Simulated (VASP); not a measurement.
VASP 6.6.1 run: BeS

INCAR

```
NELM = 120
ISIF = 2
IBRION = -1
ISMEAR = -4
SIGMA = 0.5
EDIFF = 1E-7
LREAL = .FALSE.
GGA = PS
LWAVE = .FALSE.
LCHARG = .FALSE.
LASPH = .TRUE.
NBANDS = 11
ENCUT = 520
NSW = 0
PREC = Accurate
```

KPOINTS

```
KPOINTS created by Atomic Simulation Environment
0
Gamma
8 8 8
0 0 0
```

POSCAR

```
Be S
 1.0000000000000000
    -0.0071000000000000    2.4095000000000000    2.4582999999999999
     2.4701000000000000   -0.0561000000000000    2.5072999999999999
     2.4449999999999998    2.4333999999999998   -0.0310000000000000
 Be  S
   1   1
Cartesian
  2.5001870999999998  4.7535154999999998  2.4789309999999998
  1.2153923799999999  1.1981444200000000  1.2245938199999999
```

The recommended PBE PAW datasets give the neutral cell 8 valence electrons.

Command

```
mpirun -np 1 vasp_std
```

OSZICAR

```
N       E                     dE             d eps       ncg     rms          rms(c)
DAV:   1     0.203098230519E+02    0.20310E+02   -0.37554E+03  5720   0.619E+02
DAV:   2    -0.935882723578E+01   -0.29669E+02   -0.28697E+02  7541   0.114E+02
DAV:   3    -0.106326080072E+02   -0.12738E+01   -0.12714E+01  7422   0.240E+01
DAV:   4    -0.106404508540E+02   -0.78428E-02   -0.78415E-02  7042   0.218E+00
DAV:   5    -0.106405185088E+02   -0.67655E-04   -0.67654E-04  7542   0.198E-01    0.502E+00
DAV:   6    -0.105071016083E+02    0.13342E+00   -0.13428E-01  6590   0.164E+00    0.332E+00
DAV:   7    -0.104658866889E+02    0.41215E-01   -0.10027E-01  7006   0.157E+00    0.928E-01
DAV:   8    -0.104660337430E+02   -0.14705E-03   -0.64830E-03  7408   0.420E-01    0.136E-01
DAV:   9    -0.104660632967E+02   -0.29554E-04   -0.38474E-04  6949   0.129E-01    0.319E-02
DAV:  10    -0.104660851064E+02   -0.21810E-04   -0.33433E-05  7010   0.351E-02    0.122E-02
DAV:  11    -0.104660893752E+02   -0.42688E-05   -0.68794E-06  7127   0.151E-02    0.837E-03
DAV:  12    -0.104660895770E+02   -0.20177E-06   -0.23432E-07  7092   0.320E-03    0.779E-04
DAV:  13    -0.104660896188E+02   -0.41839E-07   -0.70059E-08  4082   0.136E-03
   1 F= -.10466090E+02 E0= -.10466090E+02  d E =0.000000E+00
```

From OUTCAR

```
k-points           NKPTS =    260   k-points in BZ     NKDIM =    260   number of bands    NBANDS=     11

   NELECT =       8.0000    total number of electrons

   dimension x,y,z NGX =    28 NGY =   28 NGZ =   28
   dimension x,y,z NGXF=    56 NGYF=   56 NGZF=   56

  energy-cutoff  :      520.00
  volume of cell :       30.11
      direct lattice vectors                 reciprocal lattice vectors
    -0.007100000  2.409500000  2.458300000    -0.202559371  0.206125918  0.204166061
     2.470100000 -0.056100000  2.507300000     0.201137924 -0.199597080  0.196215777
     2.445000000  2.433400000 -0.031000000     0.205206970  0.202244680 -0.197637224

 k-points in reciprocal lattice and weights: KPOINTS created by Atomic Simulation Env
   0.00000000  0.00000000  0.00000000       0.002
   0.12500000  0.00000000 -0.00000000       0.004
   0.25000000  0.00000000 -0.00000000       0.004
   0.37500000  0.00000000 -0.00000000       0.004
   0.50000000  0.00000000 -0.00000000       0.002
  -0.00000000  0.12500000 -0.00000000       0.004
   0.12500000  0.12500000 -0.00000000       0.004
   0.25000000  0.12500000  0.00000000       0.004
   ...

 E-fermi :   3.9784

 k-point     1 :       0.0000    0.0000    0.0000
  band No.  band energies     occupation
      1      -9.7824      2.00000
      2       3.2702      2.00000
      3       3.4820      2.00000
      4       3.9048      2.00000
      5       8.5347      0.00000
      6       9.1315      0.00000
      7       9.4557      0.00000
      8       9.5423      0.00000
      9      16.1035      0.00000
     10      16.4998      0.00000
     11      17.6334      0.00000

 k-point     2 :       0.1250    0.0000   -0.0000
  band No.  band energies     occupation
      1      -9.6129      2.00000
      2       2.2544      2.00000
      3       3.2483      2.00000
      4       3.6677      2.00000
      5       8.6950      0.00000
      6       9.3378      0.00000
      7       9.8263      0.00000
      8      10.6401      0.00000
      9      15.2421      0.00000
     10      15.6945      0.00000
     11      17.7578      0.00000

 k-point     3 :       0.2500    0.0000   -0.0000
  band No.  band energies     occupation
      1      -9.1474      2.00000
      2       0.3167      2.00000
      3       2.8308      2.00000
      4       3.2680      2.00000
      5       8.6581      0.00000
      6       9.7853      0.00000
      7      10.6293      0.00000
      8      12.5295      0.00000
      9      15.0241      0.00000
     10      15.2019      0.00000
     11      17.2851      0.00000

 k-point     4 :       0.3750    0.0000   -0.0000
  band No.  band energies     occupation
      1      -8.5605      2.00000
      2      -1.3347      2.00000
      3       2.4958      2.00000
      4       2.9584      2.00000
      5       8.5642      0.00000
      6       9.7598      0.00000
      7      10.9060      0.00000
      8      13.9949      0.00000
      9      16.2498      0.00000
     10      16.4960      0.00000
     11      17.3304      0.00000

 k-point     5 :       0.5000    0.0000   -0.0000
  band No.  band energies     occupation
      1      -8.2576      2.00000
      2      -2.0127      2.00000
      3       2.3732      2.00000
      4       2.8470      2.00000
      5       8.5154      0.00000
      6       9.6683      0.00000
      7      10.8693      0.00000
      8      14.4329      0.00000
      9      17.5526      0.00000
     10      17.9521      0.00000
     11      18.6419      0.00000

 ...

  Total       -0.6990879     -0.6183554     -0.9255942      0.1944302      0.5981712     -0.2492593
  in kB      -37.1962104    -32.9006938    -49.2478790     10.3450039     31.8267587    -13.2622806
  external PRESSURE =     -39.7815944 kB  Pullay stress =       0.0000000 kB

 POSITION                                       TOTAL-FORCE (eV/Angst)
 -----------------------------------------------------------------------------------
      2.50019      4.75352      2.47893        -0.482269      0.504725     -0.237337
      1.21539      1.19814      1.22459         0.482269     -0.504725      0.237337
 -----------------------------------------------------------------------------------
    total drift:                                0.000012     -0.000051      0.000050

  FREE ENERGIE OF THE ION-ELECTRON SYSTEM (eV)
  ---------------------------------------------------
  free  energy   TOTEN  =       -10.4660896188 eV

  energy  without entropy=      -10.4660896188  energy(sigma->0) =      -10.46608962
```

It converged. Results: gap between bands v and c on the k mesh 2.66 eV; least direct gap on the k mesh 4.63 eV; pressure -4.0 GPa; largest force 0.74 eV/Å. Band v is the last that the valence electrons fill when counted band by band, and c is the next.

On sound settings PBEsol gives a gap of 2.66 eV on its mesh and a pressure of -4.0 GPa for the intended cell.

The run took about 33 s on one core of a shared host (Intel Xeon 6975P-C) and held 0.21 GiB at most.
